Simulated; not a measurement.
input.yaml

```yaml
crystal:
  lattice:
    - [-1.7463949348, 1.4352023722, 1.280097821]
    - [1.4352023722, -1.7463949348, 1.280097821]
    - [3.2360431325, 3.2360431325, -1.8500475694]
  atoms:
    - { symbol: Co, position: [0.9583031049, 0.0416968951, 0.0], spin: -1.692 }
    - { symbol: Co, position: [0.7916968951, 0.2083031049, 0.5], spin: -1.692 }
hamiltonian:
  xc: blyp
  pseudopotentials:
    kind: paw
    paw:
      Co: "pseudopotentials/Co.paw"
basis:
  ecutwfc: 420
  fft_grid_basis: typed
kpoints:
  mp_grid: { grid: [18, 18, 9], shift: [0, 0, 0] }
magnetization:
  spin_polarized: true
scf:
  occupations: { method: fermi_dirac, width: 0.05 }
  lower_state_search: "off"
output:
  stress: true
```

and its output:

```
Engine: dft, x86_64-unknown-linux-gnu
Pseudopotentials: kind: paw
Pseudopotential: Co, paw, valence charge 17, recommended cutoff 420 eV (normal) 
Functional definition: BLYP
  parameter beta = 0.0042
  parameter a = 0.04918
  parameter b = 0.132
  parameter c = 0.2533
  parameter d = 0.349
  exchange = b88_x(beta = beta)
  correlation = lyp_c(a = a, b = b, c = c, d = d)
Crystal: 2 atoms, lattice volume = 24.528 Å³
Basis set: ecut = 420 eV, 465 PW (Γ), exchange–correlation on 36×36×72 points (8 copies of the dense FFT grid, shifted against one another)
Bands: 23, of which v1, the nominal top of the filled ones, is band 17 counted from 1 (16 counted from 0)
Symmetry: 4 space group operations
Space group: C2/c (ITA 15), of the structure as read, at distance tolerance 2.9e-5 Å
Magnetic group: BNS 15.85 (UNI 92), of the structure as read, at distance tolerance 2.9e-5 Å
k-points: 775 of 2916
Non-local potential: Co, projectors of the file, l = 0: 3, l = 1: 2, l = 2: 3, l = 3: 1
PAW form: soft (Blöchl's): semilocal exchange-correlation on the pseudo side does not see the compensation charge
PAW frozen core: Co, regenerated for the run's functional, and the local potential with it (the file was generated under x = pbe(κ = 0.804, μ = 0.2195149727645171), c = pbe(β = 0.06672455060314922))
PAW one-centre angular grid: Co, 590 points (default); XC on 64 Gauss nodes
Initial density: superposition of atomic densities (chi_scale 0.1, normalization cell)
Starting moments: Σ|m| = 3.384 μB on 2 of 2 sites
Initial wavefunctions: pseudopotential atomic-orbital guess
Functional: x = b88, c = lyp
iter 1 solved again at ethr=1.81e-4 eV; its pass at ethr=3.10e-3 eV (dr2=6.16e-2 eV) is discarded
SCF iter   1: F=—  HF=-10268.312877 eV  |F-HF|=—  |Δ(HF+E_count)|=         —  Δρ=4.08e-2 (↑3.17e-2 ↓4.08e-2)  dr2=6.19e-2  dr2_m=2.84e-1  M=-3.202 μB ∫|m|=3.312 μB  β_m=1.00  ethr=1.81e-4  ⟨swp⟩=1.0  Hψ=183245  notcnv=0
SCF iter   2: F=—  HF=-10268.302382 eV  |F-HF|=—  |Δ(HF+E_count)|=   1.05e-2  Δρ=1.29e-2 (↑1.29e-2 ↓8.67e-3)  dr2=1.35e-2  dr2_m=1.95e-2  M=-3.203 μB ∫|m|=3.453 μB  β_m=1.00  ethr=1.81e-4  ⟨swp⟩=2.7  Hψ=67948  notcnv=0
SCF iter   3: F=—  HF=-10268.344717 eV  |F-HF|=—  |Δ(HF+E_count)|=   4.23e-2  Δρ=5.95e-3 (↑5.95e-3 ↓4.02e-3)  dr2=5.83e-3  dr2_m=2.50e-3  M=-3.216 μB ∫|m|=3.506 μB  β_m=1.00  ethr=3.96e-5  ⟨swp⟩=2.3  Hψ=60668  notcnv=0  defer=74
SCF iter   4: F=—  HF=-10268.385773 eV  |F-HF|=—  |Δ(HF+E_count)|=   4.11e-2  Δρ=2.59e-3 (↑1.36e-3 ↓2.59e-3)  dr2=2.58e-4  dr2_m=8.54e-4  M=-3.230 μB ∫|m|=3.538 μB  β_m=1.00  ethr=1.71e-5  ⟨swp⟩=2.4  Hψ=68375  notcnv=0  defer=74
SCF iter   5: F=—  HF=-10268.413982 eV  |F-HF|=—  |Δ(HF+E_count)|=   2.82e-2  Δρ=1.90e-3 (↑1.20e-3 ↓1.90e-3)  dr2=7.28e-5  dr2_m=5.26e-4  M=-3.243 μB ∫|m|=3.561 μB  β_m=1.00  ethr=7.59e-7  ⟨swp⟩=2.0  Hψ=61606  notcnv=0  defer=74
SCF iter   6: F=—  HF=-10268.429860 eV  |F-HF|=—  |Δ(HF+E_count)|=   1.59e-2  Δρ=1.25e-3 (↑1.19e-3 ↓1.25e-3)  dr2=3.63e-6  dr2_m=3.32e-4  M=-3.255 μB ∫|m|=3.579 μB  β_m=1.00  ethr=2.14e-7  ⟨swp⟩=2.0  Hψ=62249  notcnv=0  defer=74
SCF iter   7: F=—  HF=-10268.438976 eV  |F-HF|=—  |Δ(HF+E_count)|=   9.12e-3  Δρ=1.06e-3 (↑1.06e-3 ↓9.96e-4)  dr2=4.90e-6  dr2_m=2.35e-4  M=-3.265 μB ∫|m|=3.594 μB  β_m=0.30  ethr=1.07e-8  ⟨swp⟩=3.0  Hψ=81243  notcnv=0  defer=74
Mixer restart at iter 7: flushing history
spin-set hold released at iteration 7 (site moments contracting): the magnetisation degrees of freedom join the quasi-Newton model from the next iteration; the mixer history was flushed
SCF iter   8: F=—  HF=-10268.444966 eV  |F-HF|=—  |Δ(HF+E_count)|=   5.99e-3  Δρ=1.47e-3 (↑1.47e-3 ↓1.46e-3)  dr2=3.63e-6  dr2_m=4.80e-4  M=-3.273 μB ∫|m|=3.605 μB  β_m=0.63  ethr=1.07e-8  ⟨swp⟩=3.0  Hψ=71584  notcnv=0  defer=74
SCF iter   9: F=—  HF=-10268.451539 eV  |F-HF|=—  |Δ(HF+E_count)|=   6.57e-3  Δρ=1.87e-3 (↑1.87e-3 ↓1.28e-3)  dr2=5.57e-5  dr2_m=5.57e-4  M=-3.304 μB ∫|m|=3.646 μB  β_m=0.82  ethr=1.07e-8  ⟨swp⟩=3.0  Hψ=88949  notcnv=0  defer=74
SCF iter  10: F=—  HF=-10268.452142 eV  |F-HF|=—  |Δ(HF+E_count)|=   6.02e-4  Δρ=2.33e-3 (↑2.33e-3 ↓1.98e-3)  dr2=2.48e-3  dr2_m=1.01e-5  M=-3.309 μB ∫|m|=3.655 μB  β_m=0.53  ethr=1.07e-8  ⟨swp⟩=3.3  Hψ=92306  notcnv=0  defer=74  recentre
SCF iter  11: F=—  HF=-10268.451633 eV  |F-HF|=—  |Δ(HF+E_count)|=   5.08e-4  Δρ=8.39e-5 (↑8.39e-5 ↓7.57e-5)  dr2=3.62e-8  dr2_m=1.40e-6  M=-3.312 μB ∫|m|=3.659 μB  β_m=0.67  ethr=1.07e-8  ⟨swp⟩=3.1  Hψ=92185  notcnv=0  defer=74
SCF iter  12: F=—  HF=-10268.451635 eV  |F-HF|=—  |Δ(HF+E_count)|=   1.57e-6  Δρ=3.38e-5 (↑3.38e-5 ↓3.19e-5)  dr2=1.52e-7  dr2_m=1.83e-7  M=-3.312 μB ∫|m|=3.658 μB  β_m=0.83  ethr=1.07e-10  ⟨swp⟩=4.1  Hψ=119306  notcnv=0
SCF iter  13: F=-10268.451635 eV  HF=-10268.451635 eV  |F-HF|=3.82e-9  |Δ(HF+E_count)|=   1.20e-7  Δρ=3.48e-6 (↑3.48e-6 ↓2.81e-6)  dr2=4.16e-9  dr2_m=3.21e-10  M=-3.311 μB ∫|m|=3.658 μB  ethr=1.07e-10  ⟨swp⟩=2.0  Hψ=112301  notcnv=0
SCF 1 converged in 13 iterations: F = -10268.451635 eV  dr2 = 4.16e-9
SCF converged after 13 iterations
Magnetization: -3.3114 μB (15.3443 up, 18.6557 down)
Absolute magnetization: 3.6585 μB (∫|ρ↑−ρ↓|, with the PAW one-centre terms)
Spin contamination: 0.0643 ħ² per cell (⟨S²⟩ above its minimum at these occupations)
Per-site moments (μB) at R_I (Å): [(-1.7342799485024252, 1.0638460334256137), (-1.7342799485024245, 1.0638460334256137)]
Free energy (F): -10268.451635 eV
Harris-Foulkes:  -10268.451635 eV  (|F-HF|=3.82e-9)
Internal energy: -10268.433222 eV  (E = F + TS)
E sigma→0 (E₀):  -10268.442428 eV
Entropy (-TS):   -0.018413 eV (-9.207 meV/atom)
Fermi energy:    16.540855 eV
--- Per-component energies (eV) ---
  E_band       = -553.023288
  E_kinetic    = 902.324957
  E_local      = -6020.931917  (includes V_loc(G=0)·N_el)
  E_nonlocal   = 908.642517
  E_hartree    = 2518.607056
  E_xc         = -312.577765
  E_vxc        = -401.844423  (∫ρ·V_xc dr)
  E_paw        = -3052.703291  (= ΣΔE_a)
  E_vpaw       = -978.434981  (= ΣTr[D̂ρ^β])
  E_aug_tail   = 0.000125  (compensation charges beyond the density's cutoff)
  E_ewald      = -5211.809085
  E_core_change = 0.014181  (= ΣΔE_core)
  E_smearing   = -0.018413  (= −TS)
  E_closure    = 0.000000  (closes the sum)
  Σ components = -10268.451635   (vs F -10268.451635, Δ=0.00e0)
--- Stress (GPa, compression-positive) ---
      -12.173621      -0.087474      -0.007806
       -0.087474     -12.173621      -0.007806
       -0.007806      -0.007806     -12.124151
  P = ⅓ Tr σ = -12.1571 GPa (-121.571 kbar)
```

Timing: the BLYP equation of state behind this (2 atoms in its input) took 25 s (wall time) on 2 threads of Intel Xeon Platinum 8488C (Sapphire Rapids). The host was shared, so the time is rough. The program was a development build.
